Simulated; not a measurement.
# AlN: a single-point run

The task is a single-point run on AlN. The structure is shown as the input types it. The cell is built on a prototype (rocksalt) and needn't be the phase found in nature.

Program: an electronic-structure code. Level of theory: density functional or hybrid calculation with the settings of its input, plane waves (as first typed). These are calculated values, not measurements.

1 further run of the same task is left out (it didn't finish).

## Step 1: The structure to begin with

The structure is cubic, space group Fm-3m (No. 225). The conventional cell has a = 4.038 Å, b = 4.038 Å, c = 4.038 Å, α = 90.00°, β = 90.00°, γ = 90.00°. Al (site symmetry m-3m) has 6 N at 2.02 Å as nearest neighbours. N (site symmetry m-3m) is surrounded by 6 Al at 2.02 Å.

As a file:

```
CELL_PARAMETERS angstrom
0.00000 2.01887 2.01887
2.01887 0.00000 2.01887
2.01887 2.01887 0.00000
ATOMIC_POSITIONS crystal
Al 0.00000 0.00000 0.00000
N 0.50000 0.50000 0.50000
```

## Step 2: Input and run

File input.yaml:

```yaml
crystal:
  lattice:
    - [0.0, 2.0188684454, 2.0188684454]
    - [2.0188684454, 0.0, 2.0188684454]
    - [2.0188684454, 2.0188684454, 0.0]
  atoms:
    - { symbol: Al, position: [0.0, 0.0, 0.0] }
    - { symbol: "N", position: [0.5, 0.5, 0.5] }
kpoints:
  mp_grid: { grid: [2, 4, 6] }
hamiltonian:
  xc: pbesol
scf:
  occupations: { method: fixed }
  n_extra_bands: 4
output:
  forces: true
  stress: true
  eigenvalues: true
```

The run is started by

```
$ dft run input.yaml --threads 4 --pin off --max-ram 3686MiB --backend cpu --events-out ev --progress --plain --runs-dir out
```

What happens when this is run?

The run converged and reported no error, with warnings (symmetry narrowed by mesh). Its log warns: «crystal.symmetry: narrowed to the stabiliser of the k-point mesh — unitary ops 48 → 4; excluded 44 operations that carry a point of the 2×4×6 mesh (shift [0, 0 ...»

The suspect setting: kpoints.mp_grid.grid is [2, 4, 6]. The mesh doesn't respect the lattice's symmetry: fewer operations survive, and spurious anisotropy appears.

The test: set kpoints.mp_grid.grid to [8, 8, 8].

Cost: of two timed runs behind this (inputs of 2 atoms), the shorter needed 0.37 s of wall time and the longer 0.39 s, on 4 threads (processor not recorded). Of these: PBEsol single point, 0.39 s. The program was a development build.
